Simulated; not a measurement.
Computed with DFT PBE, scalar-relativistic, plane waves, PAW. The screen uses 420 eV, coarse Γ-centred meshes (up to 0.6 Å⁻¹ on the start cell), Gaussian smearing of 0.15 eV, tolerances of 0.08 eV/Å and 0.8 GPa and 16 steps at most, with the symmetry of each start kept. No spin polarisation. Energies are free energies per atom, good to about 0.1 eV/atom between metallic cells, end volumes are rough, and groups of ends are read at 0.1 Å.

Two unrelaxed guesses for LiZr₄N₃:

A.

```
CELL_PARAMETERS angstrom
5.27340 0.00000 0.00000
-2.63670 4.56689 0.00000
0.00000 0.00000 5.21410
ATOMIC_POSITIONS crystal
Li 0.00000 0.00000 0.50000
Zr 0.33333 0.66667 0.22560
Zr 0.66667 0.33333 0.22560
Zr 0.66667 0.33333 0.77440
Zr 0.33333 0.66667 0.77440
N 0.50000 0.00000 0.50000
N 0.00000 0.50000 0.50000
N 0.50000 0.50000 0.50000
```

B.

```
CELL_PARAMETERS angstrom
-2.37451 2.37451 4.77064
2.37451 -2.37451 4.77064
2.37451 2.37451 -4.77064
ATOMIC_POSITIONS crystal
Li 0.00000 0.00000 0.00000
Zr 0.75310 0.75310 0.00000
Zr 0.24690 0.24690 0.00000
Zr 0.00000 0.50000 0.50000
Zr 0.50000 0.00000 0.50000
N 0.50000 0.50000 0.00000
N 0.25000 0.75000 0.50000
N 0.75000 0.25000 0.50000
```

Problem. Does the order of the two change on relaxation?

Solution. As given, B is lower by 0.58 eV/atom. Relaxed, B is lower by 0.34 eV/atom, so the order holds. A goes from P6/mmm at 15.7 Å³/atom to P6/mmm at 19.9 Å³/atom and gains 0.35 eV/atom. B goes from I4/mmm at 13.4 Å³/atom to I4/mmm at 13.2 Å³/atom and gains 0.10 eV/atom. The closest pair in A goes from Zr–N at 2.09 Å to Zr–N at 2.15 Å. The closest pair in B goes from Li–Zr at 2.36 Å to Zr–N at 2.17 Å. At the end: counting N atoms around Li and Zr (those within 1.25 times the shortest such distance or 1.15 times the sum of covalent radii; a plus sign parts nearer from farther groups; the shortest distance is added where it is long for a bond; a slash parts the counts of unlike sites), A has Li 6 from 2.8 Å, Zr 3 and B has Li 12 from 3.3 Å, Zr 4/1+4. The lowest end among all the guesses of this search lies 0.26 eV/atom under the better of the two.

Timing: of two of the runs behind this (PBE cell relaxation; inputs of 8 atoms), the shorter took 11 s of wall time and the longer 14 s, on one thread of Intel Xeon 6975P-C (Granite Rapids). Launch command: `dft run input.yaml --threads 1 --pin off --max-ram 2560MiB --backend cpu --events-out ev --progress --plain --runs-dir out`. The hosts were shared, and the program was a development build.
